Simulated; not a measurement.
Computed with an electronic-structure code, DFT PBE, scalar-relativistic, plane waves, PAW. All cells share a 420 eV cutoff and Γ-centred k meshes spaced at most about 0.3 Å⁻¹ (about 0.25 or finer for metals, 2π included). No spin polarisation in the final relaxations.

These are static total energies at zero pressure.

Two relaxed structures of In2GaN:

A.

```cif
data_structure
_symmetry_space_group_name_H-M 'P-6m2'
_symmetry_Int_Tables_number 187
_cell_length_a 3.3908
_cell_length_b 3.3908
_cell_length_c 7.5793
_cell_angle_alpha 90.000
_cell_angle_beta 90.000
_cell_angle_gamma 120.000
_cell_volume 75.47
loop_
_atom_site_label
_atom_site_type_symbol
_atom_site_symmetry_multiplicity
_atom_site_Wyckoff_symbol
_atom_site_fract_x
_atom_site_fract_y
_atom_site_fract_z
_atom_site_occupancy
In1 In 2 g 0.00000 0.00000 0.80933 1
Ga1 Ga 1 f 0.66667 0.33333 0.50000 1
N1 N 1 e 0.66667 0.33333 0.00000 1
```

B.

```cif
data_structure
_symmetry_space_group_name_H-M 'P4/mmm'
_symmetry_Int_Tables_number 123
_cell_length_a 3.7619
_cell_length_b 3.7619
_cell_length_c 5.3544
_cell_angle_alpha 90.000
_cell_angle_beta 90.000
_cell_angle_gamma 90.000
_cell_volume 75.77
loop_
_atom_site_label
_atom_site_type_symbol
_atom_site_symmetry_multiplicity
_atom_site_Wyckoff_symbol
_atom_site_fract_x
_atom_site_fract_y
_atom_site_fract_z
_atom_site_occupancy
In1 In 1 a 0.00000 0.00000 0.00000 1
In2 In 1 d 0.50000 0.50000 0.50000 1
Ga1 Ga 1 b 0.00000 0.00000 0.50000 1
N1 N 1 c 0.50000 0.50000 0.00000 1
```

Problem. Which would you expect to be lower, and how large is the difference?

Solution. A is lower, by 0.35 eV/atom. A has space group P-6m2 (No. 187), 18.9 Å³/atom and no gap on its mesh; B has space group P4/mmm (No. 123), 18.9 Å³/atom and no gap. Counting Ga or In atoms around N (for each partner element, those within 1.25 times its shortest distance or 1.15 times the sum of covalent radii, where it is the nearest in units of that sum or under 1.3; the shortest distance is added where it is long for a bond), A has N 6 and B has N 6 from 2.7 Å. Even the lower one lies +0.37 eV/atom against the reference forms of the elements (uncorrected), so neither is stable at this level. Both come from invented guesses.

A magnetic state wasn't ruled out in cells without spin, among them P-6m2. Cells relaxed within their symmetry can be saddle points.

Of two of the runs behind this (PBE cell relaxation; inputs of 4 atoms), the shorter took 80 s of wall time and the longer 3.4 min, on one thread of Arm Neoverse V2. Launch command: `dft run input.yaml --threads 1 --pin off --max-ram 2560MiB --backend cpu --events-out ev --progress --plain --runs-dir out`. The hosts were shared, and the program was a development build.
